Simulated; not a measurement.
Theory: DFT PBE, scalar-relativistic, plane waves, PAW. Settings: cutoff 420 eV, Γ-centred meshes spaced at most about 0.3 Å⁻¹, and about 0.25 Å⁻¹ or finer for metals (2π included), Gaussian smearing. No spin polarisation.

Temperature and zero-point effects are left out.

Task: Order these relaxed structures of Si₇B by energy, lowest first, with the energy over the lowest of them.
1.

```xyz
16
Lattice="3.7360 2.1570 6.0312 -3.7360 2.1570 6.0312 0.0000 -4.3140 6.0312" Properties=species:S:1:pos:R:3 pbc="T T T"
Si   -2.0736    1.1972    4.2003
Si    0.0000   -2.3944    4.2003
Si    2.0736    1.1972    4.2003
Si    1.9238    1.1107   10.9037
Si   -1.9238    1.1107   10.9037
Si    0.0000   -2.2214   10.9037
Si    0.0000    0.0000   10.2114
Si    0.0000    2.3944   13.8934
Si    2.0736   -1.1972   13.8934
Si   -2.0736   -1.1972   13.8934
Si   -1.9238   -1.1107    7.1899
Si    1.9238   -1.1107    7.1899
Si    0.0000    2.2214    7.1899
Si    0.0000    0.0000    7.8822
B     0.0000    0.0000   17.1599
B     0.0000    0.0000    0.9337
```

2.

```xyz
8
Lattice="3.7015 0.0000 0.0000 0.0000 3.7015 0.0000 0.0000 0.0000 10.6689" Properties=species:S:1:pos:R:3 pbc="T T T"
Si    0.0000    0.0000    5.3345
Si    0.0000    1.8507    3.9010
Si    1.8507    0.0000    6.7679
Si    0.0000    1.8507    9.6716
Si    1.8507    0.0000    0.9973
Si    1.8507    1.8507    8.1711
Si    1.8507    1.8507    2.4978
B     0.0000    0.0000    0.0000
```

3.

```xyz
8
Lattice="5.2640 0.0000 0.0000 0.0000 5.2640 0.0000 0.0000 0.0000 5.2640" Properties=species:S:1:pos:R:3 pbc="T T T"
Si    1.1942    1.1942    1.1942
Si    0.0000    2.6320    2.6320
Si    2.6320    2.6320    0.0000
Si    2.6320    0.0000    2.6320
Si    4.0698    1.1942    4.0698
Si    4.0698    4.0698    1.1942
Si    1.1942    4.0698    4.0698
B     0.0000    0.0000    0.0000
```

Result: 3 (0 meV/atom), 2 (19 meV/atom), 1 (50 meV/atom). Forms: cell 3 P-43m; cell 2 P-4m2; cell 1 R-3m. Counting Si atoms around B (those within 1.25 times the shortest such distance or 1.15 times the sum of covalent radii): cell 3 has B 4; cell 2 has B 4; cell 1 has B 3. Cell 3 holds Si–Si bonds in all directions (shortest 2.36 Å); cell 2 holds Si–Si nets (shortest 2.32 Å); cell 1 holds Si–Si bonds in all directions (shortest 2.32 Å) and B–B pairs (shortest 1.87 Å). All come from invented guesses. Even the lowest of the cells shown lies +0.11 eV/atom against the elements.

For metals, differences of a few meV/atom aren't resolved. Cells relaxed within their symmetry can be saddle points. Some structure types and database cells were kept out of the candidates from the start, so a known form may be missing.
